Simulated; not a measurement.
Two states of HfVF₆

```xyz
8
Lattice="-0.0738 4.2965 4.1888 4.1127 0.1289 3.9861 4.0122 3.9932 0.2294" Properties=species:S:1:pos:R:3 pbc="T T T"
F     4.0746    4.1898    2.2259
F     4.2422    4.3207    6.1180
F     1.8561    4.2583    4.1972
F     6.0618    4.2585    4.1809
F     4.0904    2.0481    4.0947
F     3.9334    6.4050    4.3803
V     3.9557    4.1914    4.1248
Hf    0.0699    4.2723    4.1948
```

Single point with r2SCAN, with U_eff = 1.87 eV on V d (all-electron-ortho-atomic projectors). Cutoff 500 eV, PAW datasets, 4×4×4 (shifted by 0.5, 0, 0 steps) k mesh, gaussian filling (width 0.0658 eV).

State A: no moments (no spin polarisation). State B: V7 up (collinear spin).

Task: Which state is lower, and how do they differ?

Result: State B is lower by 421.3 meV an atom at zero smearing; in free energy at this smearing B lies -420.0 meV an atom from A.

```csv
state,free energy (meV/atom),largest moment in a small sphere (μB),net moment (μB/cell),gap on mesh (eV),pressure (GPa),largest force (eV/Å)
A,420.0,0.00,0.00,metal,5.8,7.04
B,0.0,2.12,3.00,3.25,6.9,7.06
```

Origin: a strained cell with displaced atoms, so it need not be a known compound. Caveats: an odd or shifted mesh can miss the band edges, so this level's true gap may be smaller; atoms or cell far from equilibrium; odd electron count without spin polarisation, so a magnetic state may lie lower; the k mesh is coarse if the cell is a metal.

Of two timed runs behind this (inputs of 8 atoms), the shorter took 2.8 min of wall time and the longer 4 min, on one thread (processor not recorded). The program was a development build.
